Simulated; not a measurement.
## YSF (P4/nmm) at 3 levels of theory

One geometry, relaxed with PBE; plane waves with PAW potentials, scalar-relativistic. No spin polarisation. Gaps are the least over mesh and band path; pressure is positive in compression, and isn't given for hybrids.

```xyz
6
Lattice="3.7886 0.0000 0.0000 0.0000 3.7886 0.0000 0.0000 0.0000 6.8681" Properties=species:S:1:pos:R:3 pbc="T T T"
Y     0.0000    1.8943    5.2984
Y     1.8943    0.0000    1.5697
S     0.0000    1.8943    2.4489
S     1.8943    0.0000    4.4192
F     0.0000    0.0000    0.0000
F     1.8943    1.8943    0.0000
```

```json
{"level": "PBE", "cutoff (eV)": "420", "k mesh": "8×8×4", "gap (eV)": "1.33", "pressure (GPa)": "0.0"}
{"level": "r2SCAN", "cutoff (eV)": "500", "k mesh": "8×8×4", "gap (eV)": "1.75", "pressure (GPa)": "-1.5"}
{"level": "HSE06", "cutoff (eV)": "420", "k mesh": "6×6×4", "gap (eV)": "2.26", "pressure (GPa)": "-"}
```

It was reached by relaxing an invented guess, and it needn't be the stable form of this composition.

Cost: 5 of the runs behind this (inputs of 6 atoms) needed 18 s to 23 min of wall time each (median 64 s), on one thread of Arm Neoverse V2. The hosts were shared with other jobs. The program was a development build.
